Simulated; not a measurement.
**LaZn (CsCl type): zero-pressure volume and bulk modulus with RPBE**

What volume and stiffness does RPBE give for LaZn (CsCl type)?

Program: an electronic-structure code. Level of theory: DFT RPBE, scalar-relativistic, plane waves, PAW. These are calculated values, not measurements.

1 further run of the same task is left out (it didn't finish).

**1. The structure to begin with**

Symmetry: Pm-3m, No. 221, cubic system. The conventional cell has a = 3.750 Å, b = 3.750 Å, c = 3.750 Å, α = 90.00°, β = 90.00°, γ = 90.00°. La (site symmetry m-3m) has 8 Zn at 3.25 Å as nearest neighbours. Around Zn (site symmetry m-3m) lie 8 La at 3.25 Å.

Structure file:

```xyz
2
Lattice="3.7500 0.0000 0.0000 0.0000 3.7500 0.0000 0.0000 0.0000 3.7500" Properties=species:S:1:pos:R:3 pbc="T T T"
La    0.0000    0.0000    0.0000
Zn    1.8750    1.8750    1.8750
```

An earlier run on this cell at PBE gave 0.65 GPa at 26.367 Å³/atom (8×8×8 mesh), a metal on this mesh.

**2. At the given cell**

Contents of input.yaml:

```yaml
crystal:
  lattice:
    - [3.7500005926, 0.0, 0.0]
    - [0.0, 3.7500005926, 0.0]
    - [0.0, 0.0, 3.7500005926]
  atoms:
    - { symbol: La, position: [0.0, 0.0, 0.0] }
    - { symbol: Zn, position: [0.5, 0.5, 0.5] }
basis:
  ecutwfc: 420
  ecutrho_ratio: 4
kpoints:
  mp_grid: { grid: [8, 8, 8] }
hamiltonian:
  xc: rpbe
scf:
  occupations: { method: gaussian, width: 0.05 }
output:
  forces: true
  stress: true
  eigenvalues: true
```

The run is started by

```sh
> dft run input.yaml --threads 4 --pin off --max-ram 6144MiB --backend cpu --events-out ev --progress --plain --runs-dir out
```

The program printed:

```text
Warning: RAYON_NUM_THREADS=4 ignored (pool sized by the plan → 4); use --threads N
Engine: dft, aarch64-unknown-linux-gnu
Pseudopotentials: kind: paw
Pseudopotential: La, paw, valence charge 11, recommended cutoff 420 eV (normal), La.paw
Pseudopotential: Zn, paw, valence charge 12, recommended cutoff 420 eV (normal), Zn.paw
Functional definition: RPBE
  parameter kappa = 0.804
  parameter beta = 0.06672455060314922
  exchange = rpbe_x(kappa = kappa, mu = beta*pi^2/3)
  correlation = pbe_c(beta = beta)
Crystal: 2 atoms, lattice volume = 52.734 Å³
Basis set: ecut = 420 eV, 1021 PW (Γ), exchange–correlation on 54×54×54 points (8 copies of the dense FFT grid, shifted against one another)
Bands: 16, of which v1, the nominal top of the filled ones, is band 12 counted from 1 (11 counted from 0)
Symmetry: 48 space group operations
Space group: Pm-3m (ITA 221), of the structure as read, at distance tolerance 3.8e-5 Å
k-points: 35 of 512
Non-local potential: La, projectors of the file, l = 0: 3, l = 1: 2, l = 2: 2, l = 3: 3
Non-local potential: Zn, projectors of the file, l = 0: 2, l = 1: 2, l = 2: 3, l = 3: 1
PAW form: soft (Blöchl's): semilocal exchange-correlation on the pseudo side does not see the compensation charge
PAW frozen core: La, regenerated for the run's functional, and the local potential with it (the file was generated under x = pbe(κ = 0.804, μ = 0.2195149727645171), c = pbe(β = 0.06672455060314922))
PAW frozen core: Zn, regenerated for the run's functional, and the local potential with it (the file was generated under x = pbe(κ = 0.804, μ = 0.2195149727645171), c = pbe(β = 0.06672455060314922))
PAW one-centre angular grid: La, 590 points (default); XC on 64 Gauss nodes
PAW one-centre angular grid: Zn, 590 points (default); XC on 64 Gauss nodes
Initial density: superposition of atomic densities (neutral atoms: chi_scale 0, normalization atom), corrected by the library's trained network
Initial wavefunctions: pseudopotential atomic-orbital guess
Functional: x = rpbe, c = pbe(β = 0.06672455060314922)
SCF iter   1: F=—  HF=-9584.814229 eV  |F-HF|=—  |Δ(HF+E_count)|=         —  Δρ=2.66e-3  dr2=1.79e-3  ethr=1.77e-3  ⟨swp⟩=4.5  Hψ=2446  notcnv=0
preconditioner: auto → Kerker (q_TF=auto, 2.376 Å⁻¹)  [metal: Δε(μ)=0.007 eV  Ē_g=9.878 eV  σ=0.050 eV  W_gap=0.08  n_scr=18 (ndim 8)  ℏωp=23.4 eV  f_vac=0.000  D(μ)=4.67/eV (n_scr^D=56)]
SCF iter   2: F=—  HF=-9584.813633 eV  |F-HF|=—  |Δ(HF+E_count)|=   5.96e-4  Δρ=1.14e-3  dr2=5.97e-4  ethr=7.78e-6  ⟨swp⟩=2.0  Hψ=1356  notcnv=0  defer=9
SCF iter   3: F=—  HF=-9584.813599 eV  |F-HF|=—  |Δ(HF+E_count)|=   3.32e-5  Δρ=7.68e-4  dr2=1.99e-4  ethr=2.60e-6  ⟨swp⟩=2.0  Hψ=787  notcnv=0  defer=9
SCF iter   4: F=—  HF=-9584.813729 eV  |F-HF|=—  |Δ(HF+E_count)|=   1.30e-4  Δρ=2.34e-4  dr2=2.36e-5  ethr=8.66e-7  ⟨swp⟩=2.7  Hψ=842  notcnv=0  defer=9
SCF iter   5: F=—  HF=-9584.813773 eV  |F-HF|=—  |Δ(HF+E_count)|=   4.41e-5  Δρ=4.52e-5  dr2=1.52e-6  ethr=1.02e-7  ⟨swp⟩=2.8  Hψ=956  notcnv=0  defer=9
SCF iter   6: F=-9584.813773 eV  HF=-9584.813773 eV  |F-HF|=4.24e-10  |Δ(HF+E_count)|=   2.92e-7  Δρ=4.49e-6  dr2=1.05e-8  ethr=4.35e-10  ⟨swp⟩=4.9  Hψ=2399  notcnv=0
SCF 1 converged in 6 iterations: F = -9584.813773 eV  dr2 = 1.05e-8
SCF converged after 6 iterations
Free energy (F): -9584.813773 eV
Harris-Foulkes:  -9584.813773 eV  (|F-HF|=4.24e-10)
Internal energy: -9584.807952 eV  (E = F + TS)
E sigma→0 (E₀):  -9584.810863 eV
Entropy (-TS):   -0.005821 eV (-2.911 meV/atom)
Fermi energy:    10.875113 eV
--- Per-component energies (eV) ---
  E_band       = 6.338155
  E_kinetic    = 323.095903
  E_local      = -2089.931795  (includes V_loc(G=0)·N_el)
  E_nonlocal   = 703.803772
  E_hartree    = 860.297770
  E_xc         = -277.521792
  E_vxc        = -199.309968  (∫ρ·V_xc dr)
  E_paw        = -7254.364867  (= ΣΔE_a)
  E_vpaw       = -451.914888  (= ΣTr[D̂ρ^β])
  E_aug_tail   = -0.000359  (compensation charges beyond the density's cutoff)
  E_ewald      = -1850.056421
  E_core_change = -0.130164  (= ΣΔE_core)
  E_smearing   = -0.005821  (= −TS)
  E_closure    = 0.000000  (closes the sum)
  Σ components = -9584.813773   (vs F -9584.813773, Δ=0.00e0)
--- Forces (eV/Å), atoms counted from 1 ---
  atom   1  La     0.00000000     0.00000000     0.00000000
  atom   2  Zn     0.00000000    -0.00000000     0.00000000
  max |Σ_I F_I| component: 2.42e-29 eV/Å
--- Stress (GPa, compression-positive) ---
        2.452611      -0.000000       0.000000
       -0.000000       2.452611       0.000000
        0.000000       0.000000       2.452611
  P = ⅓ Tr σ = 2.4526 GPa (24.526 kbar)
--- Band table (eV; the first three rows and the last of 35) ---
  k-point 0: bands = ["-21.9538", "-5.3346", "-5.3346", "-5.3346", "3.8886", "3.8886", "4.0311", "4.0311", "4.0311", "4.8720", "10.4879", "10.4879", "12.5780", "12.5780", "12.5780", "12.7154"]
  k-point 1: bands = ["-21.9439", "-5.4665", "-5.3238", "-5.3238", "3.8955", "3.9162", "4.0311", "4.0311", "4.0328", "5.1208", "10.5474", "10.5998", "12.4431", "12.5558", "12.5558", "12.6865"]
  k-point 2: bands = ["-21.9200", "-5.7673", "-5.2974", "-5.2974", "3.9122", "3.9805", "4.0316", "4.0316", "4.0368", "5.7897", "10.3851", "10.7075", "12.3320", "12.4440", "12.4440", "12.6024"]
  k-point 34: bands = ["-21.7579", "-5.8928", "-5.8928", "-5.8928", "4.0288", "4.0288", "4.0288", "4.1441", "4.1441", "8.7872", "8.7872", "8.7872", "9.3443", "12.7459", "12.7459", "12.7459"]
```

Wall time 0.6 s (4 threads of Arm Neoverse V2, shared host); peak memory 0.36 GiB.

This gives: volume 26.367 Å³/atom, pressure 2.45 GPa, a metal on this mesh.

**3. Stepping to 26.798 Å³/atom**

input.yaml: that of step 2 with these lines changed.

```diff
@@ -2,5 +2,5 @@
   lattice:
-    - [3.7500005926, 0.0, 0.0]
-    - [0.0, 3.7500005926, 0.0]
-    - [0.0, 0.0, 3.7500005926]
+    - [3.7703286292, 0.0, 0.0]
+    - [0.0, 3.7703286292, 0.0]
+    - [0.0, 0.0, 3.7703286292]
   atoms:
```

The run is started by

```sh
> dft run input.yaml --threads 4 --pin off --max-ram 6144MiB --backend cpu --events-out ev --progress --plain --runs-dir out
```

The program printed:

```text
Warning: RAYON_NUM_THREADS=4 ignored (pool sized by the plan → 4); use --threads N
[... 9 set-up lines as earlier in the session ...]
Crystal: 2 atoms, lattice volume = 53.597 Å³
Basis set: ecut = 420 eV, 1021 PW (Γ), exchange–correlation on 54×54×54 points (8 copies of the dense FFT grid, shifted against one another)
Bands: 16, of which v1, the nominal top of the filled ones, is band 12 counted from 1 (11 counted from 0)
[... 2 set-up lines as earlier in the session ...]
k-points: 35 of 512
[... 10 set-up lines as earlier in the session ...]
SCF iter   1: F=—  HF=-9584.825296 eV  |F-HF|=—  |Δ(HF+E_count)|=         —  Δρ=2.74e-3  dr2=2.09e-3  ethr=1.77e-3  ⟨swp⟩=4.5  Hψ=2448  notcnv=0
preconditioner: auto → Kerker (q_TF=auto, 2.369 Å⁻¹)  [metal: Δε(μ)=0.092 eV  Ē_g=9.868 eV  σ=0.050 eV  W_gap=0.50  n_scr=18 (ndim 8)  ℏωp=23.2 eV  f_vac=0.000  D(μ)=4.59/eV (n_scr^D=56)]
SCF iter   2: F=—  HF=-9584.824619 eV  |F-HF|=—  |Δ(HF+E_count)|=   6.77e-4  Δρ=1.19e-3  dr2=6.76e-4  ethr=9.08e-6  ⟨swp⟩=2.1  Hψ=1352  notcnv=0  defer=9
SCF iter   3: F=—  HF=-9584.824580 eV  |F-HF|=—  |Δ(HF+E_count)|=   3.85e-5  Δρ=7.99e-4  dr2=2.32e-4  ethr=2.94e-6  ⟨swp⟩=2.0  Hψ=788  notcnv=0  defer=9
SCF iter   4: F=—  HF=-9584.824707 eV  |F-HF|=—  |Δ(HF+E_count)|=   1.27e-4  Δρ=2.81e-4  dr2=3.43e-5  ethr=1.01e-6  ⟨swp⟩=2.7  Hψ=907  notcnv=0  defer=9
SCF iter   5: F=—  HF=-9584.824766 eV  |F-HF|=—  |Δ(HF+E_count)|=   5.87e-5  Δρ=5.68e-5  dr2=2.24e-6  ethr=1.49e-7  ⟨swp⟩=2.9  Hψ=962  notcnv=0  defer=9
SCF iter   6: F=-9584.824766 eV  HF=-9584.824766 eV  |F-HF|=1.30e-9  |Δ(HF+E_count)|=   5.83e-7  Δρ=4.62e-6  dr2=1.41e-8  ethr=4.35e-10  ⟨swp⟩=5.3  Hψ=2481  notcnv=0
SCF 1 converged in 6 iterations: F = -9584.824766 eV  dr2 = 1.41e-8
SCF converged after 6 iterations
Free energy (F): -9584.824766 eV
Harris-Foulkes:  -9584.824766 eV  (|F-HF|=1.30e-9)
Internal energy: -9584.819079 eV  (E = F + TS)
E sigma→0 (E₀):  -9584.821922 eV
Entropy (-TS):   -0.005688 eV (-2.844 meV/atom)
Fermi energy:    10.668868 eV
--- Per-component energies (eV) ---
  E_band       = 1.571556
  E_kinetic    = 322.595712
  E_local      = -2104.891720  (includes V_loc(G=0)·N_el)
  E_nonlocal   = 703.926071
  E_hartree    = 865.534322
  E_xc         = -277.263360
  E_vxc        = -198.951099  (∫ρ·V_xc dr)
  E_paw        = -7254.507878  (= ΣΔE_a)
  E_vpaw       = -452.175290  (= ΣTr[D̂ρ^β])
  E_aug_tail   = -0.000372  (compensation charges beyond the density's cutoff)
  E_ewald      = -1840.081690
  E_core_change = -0.130164  (= ΣΔE_core)
  E_smearing   = -0.005688  (= −TS)
  E_closure    = 0.000000  (closes the sum)
  Σ components = -9584.824766   (vs F -9584.824766, Δ=0.00e0)
--- Forces (eV/Å), atoms counted from 1 ---
  atom   1  La     0.00000000     0.00000000    -0.00000000
  atom   2  Zn     0.00000000    -0.00000000     0.00000000
  max |Σ_I F_I| component: 2.32e-29 eV/Å
--- Stress (GPa, compression-positive) ---
        1.638835       0.000000       0.000000
        0.000000       1.638835       0.000000
        0.000000       0.000000       1.638835
  P = ⅓ Tr σ = 1.6388 GPa (16.388 kbar)
--- Band table (eV; the first three rows and the last of 35) ---
  k-point 0: bands = ["-22.1974", "-5.5881", "-5.5881", "-5.5881", "3.7080", "3.7080", "3.8435", "3.8435", "3.8435", "4.7045", "10.2955", "10.2955", "12.3323", "12.3323", "12.3323", "12.4665"]
  k-point 1: bands = ["-22.1881", "-5.7128", "-5.5778", "-5.5778", "3.7146", "3.7342", "3.8433", "3.8433", "3.8451", "4.9477", "10.3547", "10.4002", "12.2014", "12.3120", "12.3120", "12.4387"]
  k-point 2: bands = ["-22.1658", "-5.9980", "-5.5528", "-5.5528", "3.7304", "3.7953", "3.8434", "3.8434", "3.8490", "5.6042", "10.1707", "10.5135", "12.0959", "12.2097", "12.2097", "12.3580"]
  k-point 34: bands = ["-22.0142", "-6.1200", "-6.1200", "-6.1200", "3.8384", "3.8384", "3.8384", "3.9528", "3.9528", "8.6279", "8.6279", "8.6279", "9.1315", "12.4932", "12.4932", "12.4932"]
```

Wall time 0.61 s (4 threads of Arm Neoverse V2, shared host); peak memory 0.36 GiB.

Read off: volume 26.798 Å³/atom, pressure 1.64 GPa, no gap.

**4. Stepping to 27.802 Å³/atom**

input.yaml: that of step 3 with these lines changed.

```diff
@@ -2,5 +2,5 @@
   lattice:
-    - [3.7703286292, 0.0, 0.0]
-    - [0.0, 3.7703286292, 0.0]
-    - [0.0, 0.0, 3.7703286292]
+    - [3.8168161, 0.0, 0.0]
+    - [0.0, 3.8168161, 0.0]
+    - [0.0, 0.0, 3.8168161]
   atoms:
```

The run is started by

```sh
> dft run input.yaml --threads 4 --pin off --max-ram 6144MiB --backend cpu --events-out ev --progress --plain --runs-dir out
```

The program printed:

```text
Warning: RAYON_NUM_THREADS=4 ignored (pool sized by the plan → 4); use --threads N
[... 9 set-up lines as earlier in the session ...]
Crystal: 2 atoms, lattice volume = 55.604 Å³
Basis set: ecut = 420 eV, 1045 PW (Γ), exchange–correlation on 54×54×54 points (8 copies of the dense FFT grid, shifted against one another)
Bands: 16, of which v1, the nominal top of the filled ones, is band 12 counted from 1 (11 counted from 0)
[... 2 set-up lines as earlier in the session ...]
k-points: 35 of 512
[... 10 set-up lines as earlier in the session ...]
SCF iter   1: F=—  HF=-9584.835150 eV  |F-HF|=—  |Δ(HF+E_count)|=         —  Δρ=2.96e-3  dr2=2.92e-3  ethr=1.77e-3  ⟨swp⟩=4.4  Hψ=2445  notcnv=0
preconditioner: auto → Kerker (q_TF=auto, 2.355 Å⁻¹)  [metal: Δε(μ)=0.021 eV  Ē_g=9.766 eV  σ=0.050 eV  W_gap=0.23  n_scr=18 (ndim 8)  ℏωp=22.8 eV  f_vac=0.000  D(μ)=4.29/eV (n_scr^D=56)]
SCF iter   2: F=—  HF=-9584.834366 eV  |F-HF|=—  |Δ(HF+E_count)|=   7.83e-4  Δρ=1.29e-3  dr2=8.70e-4  ethr=1.27e-5  ⟨swp⟩=2.0  Hψ=1317  notcnv=0  defer=9
SCF iter   3: F=—  HF=-9584.834318 eV  |F-HF|=—  |Δ(HF+E_count)|=   4.83e-5  Δρ=8.69e-4  dr2=3.11e-4  ethr=3.78e-6  ⟨swp⟩=2.0  Hψ=815  notcnv=0  defer=9
SCF iter   4: F=—  HF=-9584.834429 eV  |F-HF|=—  |Δ(HF+E_count)|=   1.11e-4  Δρ=4.13e-4  dr2=7.76e-5  ethr=1.35e-6  ⟨swp⟩=2.0  Hψ=766  notcnv=0  defer=9
SCF iter   5: F=—  HF=-9584.834508 eV  |F-HF|=—  |Δ(HF+E_count)|=   7.90e-5  Δρ=1.06e-4  dr2=5.83e-6  ethr=3.38e-7  ⟨swp⟩=2.8  Hψ=961  notcnv=0  defer=9
SCF iter   6: F=-9584.834510 eV  HF=-9584.834510 eV  |F-HF|=9.28e-9  |Δ(HF+E_count)|=   2.43e-6  Δρ=1.06e-5  dr2=6.84e-8  ethr=4.35e-10  ⟨swp⟩=5.4  Hψ=2940  notcnv=0
SCF 1 converged in 6 iterations: F = -9584.834510 eV  dr2 = 6.84e-8
SCF converged after 6 iterations
Free energy (F): -9584.834510 eV
Harris-Foulkes:  -9584.834510 eV  (|F-HF|=9.28e-9)
Internal energy: -9584.829260 eV  (E = F + TS)
E sigma→0 (E₀):  -9584.831885 eV
Entropy (-TS):   -0.005250 eV (-2.625 meV/atom)
Fermi energy:    10.212895 eV
--- Per-component energies (eV) ---
  E_band       = -9.022170
  E_kinetic    = 321.507359
  E_local      = -2138.625257  (includes V_loc(G=0)·N_el)
  E_nonlocal   = 704.206326
  E_hartree    = 877.403443
  E_xc         = -276.691292
  E_vxc        = -198.156546  (∫ρ·V_xc dr)
  E_paw        = -7254.829178  (= ΣΔE_a)
  E_vpaw       = -452.755948  (= ΣTr[D̂ρ^β])
  E_aug_tail   = -0.000351  (compensation charges beyond the density's cutoff)
  E_ewald      = -1817.670145
  E_core_change = -0.130164  (= ΣΔE_core)
  E_smearing   = -0.005250  (= −TS)
  E_closure    = 0.000000  (closes the sum)
  Σ components = -9584.834510   (vs F -9584.834510, Δ=0.00e0)
--- Forces (eV/Å), atoms counted from 1 ---
  atom   1  La     0.00000000     0.00000000     0.00000000
  atom   2  Zn     0.00000000    -0.00000000     0.00000000
  max |Σ_I F_I| component: 3.68e-29 eV/Å
--- Stress (GPa, compression-positive) ---
       -0.032846      -0.000000      -0.000000
        0.000000      -0.032846       0.000000
        0.000000       0.000000      -0.032846
  P = ⅓ Tr σ = -0.0328 GPa (-0.328 kbar)
--- Band table (eV; the first three rows and the last of 35) ---
  k-point 0: bands = ["-22.7398", "-6.1506", "-6.1506", "-6.1506", "3.3050", "3.3050", "3.4257", "3.4257", "3.4257", "4.3374", "9.8695", "9.8695", "11.7871", "11.7871", "11.7871", "11.9133"]
  k-point 1: bands = ["-22.7319", "-6.2605", "-6.1415", "-6.1415", "3.3107", "3.3283", "3.4252", "3.4252", "3.4271", "4.5685", "9.9277", "9.9589", "11.6652", "11.7710", "11.7710", "11.8881"]
  k-point 2: bands = ["-22.7128", "-6.5130", "-6.1193", "-6.1193", "3.3247", "3.3827", "3.4243", "3.4243", "3.4307", "5.1979", "9.6984", "10.0836", "11.5710", "11.6890", "11.6890", "11.8148"]
  k-point 34: bands = ["-22.5827", "-6.6270", "-6.6270", "-6.6270", "3.4153", "3.4153", "3.4153", "3.5268", "3.5268", "8.2749", "8.2749", "8.2749", "8.6589", "11.9325", "11.9325", "11.9325"]
```

It took 0.62 s on 4 threads of Arm Neoverse V2, shared host; peak memory 0.36 GiB.

In short: volume 27.802 Å³/atom, pressure -0.03 GPa, no gap.

**5. Volume × 0.98 of the new zero**

input.yaml: that of step 4 with these lines changed.

```diff
@@ -2,5 +2,5 @@
   lattice:
-    - [3.8168161, 0.0, 0.0]
-    - [0.0, 3.8168161, 0.0]
-    - [0.0, 0.0, 3.8168161]
+    - [3.7911991127, 0.0, 0.0]
+    - [0.0, 3.7911991127, 0.0]
+    - [0.0, 0.0, 3.7911991127]
   atoms:
```

The run is started by

```sh
> dft run input.yaml --threads 4 --pin off --max-ram 6144MiB --backend cpu --events-out ev --progress --plain --runs-dir out
```

The program printed:

```text
Warning: RAYON_NUM_THREADS=4 ignored (pool sized by the plan → 4); use --threads N
[... 9 set-up lines as earlier in the session ...]
Crystal: 2 atoms, lattice volume = 54.492 Å³
Basis set: ecut = 420 eV, 1045 PW (Γ), exchange–correlation on 54×54×54 points (8 copies of the dense FFT grid, shifted against one another)
Bands: 16, of which v1, the nominal top of the filled ones, is band 12 counted from 1 (11 counted from 0)
[... 2 set-up lines as earlier in the session ...]
k-points: 35 of 512
[... 10 set-up lines as earlier in the session ...]
SCF iter   1: F=—  HF=-9584.832253 eV  |F-HF|=—  |Δ(HF+E_count)|=         —  Δρ=2.84e-3  dr2=2.46e-3  ethr=1.77e-3  ⟨swp⟩=4.4  Hψ=2449  notcnv=0
preconditioner: auto → Kerker (q_TF=auto, 2.363 Å⁻¹)  [metal: Δε(μ)=0.010 eV  Ē_g=9.808 eV  σ=0.050 eV  W_gap=0.12  n_scr=18 (ndim 8)  ℏωp=23.1 eV  f_vac=0.000  D(μ)=4.47/eV (n_scr^D=56)]
SCF iter   2: F=—  HF=-9584.831553 eV  |F-HF|=—  |Δ(HF+E_count)|=   7.00e-4  Δρ=1.24e-3  dr2=7.63e-4  ethr=1.07e-5  ⟨swp⟩=2.1  Hψ=1344  notcnv=0  defer=9
SCF iter   3: F=—  HF=-9584.831508 eV  |F-HF|=—  |Δ(HF+E_count)|=   4.47e-5  Δρ=8.30e-4  dr2=2.67e-4  ethr=3.32e-6  ⟨swp⟩=2.0  Hψ=796  notcnv=0  defer=9
SCF iter   4: F=—  HF=-9584.831629 eV  |F-HF|=—  |Δ(HF+E_count)|=   1.21e-4  Δρ=3.35e-4  dr2=4.96e-5  ethr=1.16e-6  ⟨swp⟩=2.2  Hψ=755  notcnv=0  defer=9
SCF iter   5: F=—  HF=-9584.831699 eV  |F-HF|=—  |Δ(HF+E_count)|=   7.02e-5  Δρ=7.24e-5  dr2=3.28e-6  ethr=2.16e-7  ⟨swp⟩=2.8  Hψ=954  notcnv=0  defer=9
SCF iter   6: F=-9584.831700 eV  HF=-9584.831700 eV  |F-HF|=7.44e-10  |Δ(HF+E_count)|=   1.09e-6  Δρ=5.54e-6  dr2=2.42e-8  ethr=4.35e-10  ⟨swp⟩=5.4  Hψ=2584  notcnv=0
SCF 1 converged in 6 iterations: F = -9584.831700 eV  dr2 = 2.42e-8
SCF converged after 6 iterations
Free energy (F): -9584.831700 eV
Harris-Foulkes:  -9584.831700 eV  (|F-HF|=7.44e-10)
Internal energy: -9584.826196 eV  (E = F + TS)
E sigma→0 (E₀):  -9584.828948 eV
Entropy (-TS):   -0.005504 eV (-2.752 meV/atom)
Fermi energy:    10.461489 eV
--- Per-component energies (eV) ---
  E_band       = -3.236044
  E_kinetic    = 322.097791
  E_local      = -2120.115945  (includes V_loc(G=0)·N_el)
  E_nonlocal   = 704.049991
  E_hartree    = 870.879712
  E_xc         = -277.003356
  E_vxc        = -198.590020  (∫ρ·V_xc dr)
  E_paw        = -7254.651798  (= ΣΔE_a)
  E_vpaw       = -452.436031  (= ΣTr[D̂ρ^β])
  E_aug_tail   = -0.000354  (compensation charges beyond the density's cutoff)
  E_ewald      = -1829.952073
  E_core_change = -0.130164  (= ΣΔE_core)
  E_smearing   = -0.005504  (= −TS)
  E_closure    = 0.000000  (closes the sum)
  Σ components = -9584.831700   (vs F -9584.831700, Δ=0.00e0)
--- Forces (eV/Å), atoms counted from 1 ---
  atom   1  La     0.00000000    -0.00000000     0.00000000
  atom   2  Zn     0.00000000    -0.00000000    -0.00000000
  max |Σ_I F_I| component: 5.15e-29 eV/Å
--- Stress (GPa, compression-positive) ---
        0.857334       0.000000       0.000000
        0.000000       0.857334       0.000000
        0.000000       0.000000       0.857334
  P = ⅓ Tr σ = 0.8573 GPa (8.573 kbar)
--- Band table (eV; the first three rows and the last of 35) ---
  k-point 0: bands = ["-22.4434", "-5.8435", "-5.8435", "-5.8435", "3.5254", "3.5254", "3.6541", "3.6541", "3.6541", "4.5370", "10.1019", "10.1019", "12.0847", "12.0847", "12.0847", "12.2154"]
  k-point 1: bands = ["-22.4348", "-5.9613", "-5.8337", "-5.8337", "3.5316", "3.5502", "3.6537", "3.6537", "3.6556", "4.7746", "10.1606", "10.1996", "11.9580", "12.0664", "12.0664", "12.1888"]
  k-point 2: bands = ["-22.4139", "-6.2314", "-5.8101", "-5.8101", "3.5466", "3.6083", "3.6533", "3.6533", "3.6593", "5.4188", "9.9556", "10.3182", "11.8577", "11.9734", "11.9734", "12.1115"]
  k-point 34: bands = ["-22.2724", "-6.3498", "-6.3498", "-6.3498", "3.6465", "3.6465", "3.6465", "3.7596", "3.7596", "8.4675", "8.4675", "8.4675", "8.9169", "12.2386", "12.2386", "12.2386"]
```

Run time: 0.61 s. Hardware: 4 threads of Arm Neoverse V2, shared host; peak memory 0.36 GiB.

Result: volume 27.246 Å³/atom, pressure 0.86 GPa, no gap.

[end of part 1 of 2]
